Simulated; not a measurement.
MoP:

```xyz
2
Lattice="0.0000 2.4757 2.4757 2.4757 0.0000 2.4757 2.4757 2.4757 0.0000" Properties=species:S:1:pos:R:3 pbc="T T T"
Mo    2.4757    2.4757    2.4757
P     0.0000    0.0000    0.0000
```

The cell was built by a generator and needn't be a form met in nature.

- Program: an electronic-structure code
- Task: relaxation of cell and atoms
- Functional: HSE03
- Potentials or basis: built-in PAW
- Cutoff: 420 eV (not typed: the program's choice for these potentials)
- k mesh: 5 × 5 × 5
- Occupations: fermi-dirac, width 0.05 eV
- Spin: no spin polarisation

At the start: volume 15.17 Å³/atom.

**Question.** How do energy, volume and symmetry change on relaxing?

**Answer.** It ends after 4 steps and the volume is 14.82 Å³/atom (-2.3 %); space group Fm-3m (No. 225, to 0.05 Å).

The path:
```tsv
step	energy change (eV)	largest force (eV/Å)	volume (Å³)
1	0.0000	0.0000	30.35
2	-0.0102	0.0000	29.46
3	-0.0108	0.0000	29.64
4	-0.0107	0.0000	29.64
```

Final structure:
```xyz
2
Lattice="0.0000 2.4563 2.4563 2.4563 0.0000 2.4563 2.4563 2.4563 0.0000" Properties=species:S:1:pos:R:3 pbc="T T T"
Mo    2.4563    2.4563    2.4563
P     0.0000    0.0000    0.0000
```

Caveat: the k mesh is coarse (spacing up to 0.44 Å⁻¹), so the values aren't converged, least of all with exact exchange; the plane-wave basis is chosen anew once the cell has moved, so the energies of steps on either side of that aren't comparable; the PAW data sets come from PBE, with cores solved anew for the run's functional, which leaves a small shift of forces and pressure.

The HSE03 cell relaxation behind this (2 atoms in its input) took 31 s of wall time on one NVIDIA H100 GPU, with 2 threads of AMD EPYC 7R13 (Zen 3). The host was shared, so the time is rough. The program was a development build.
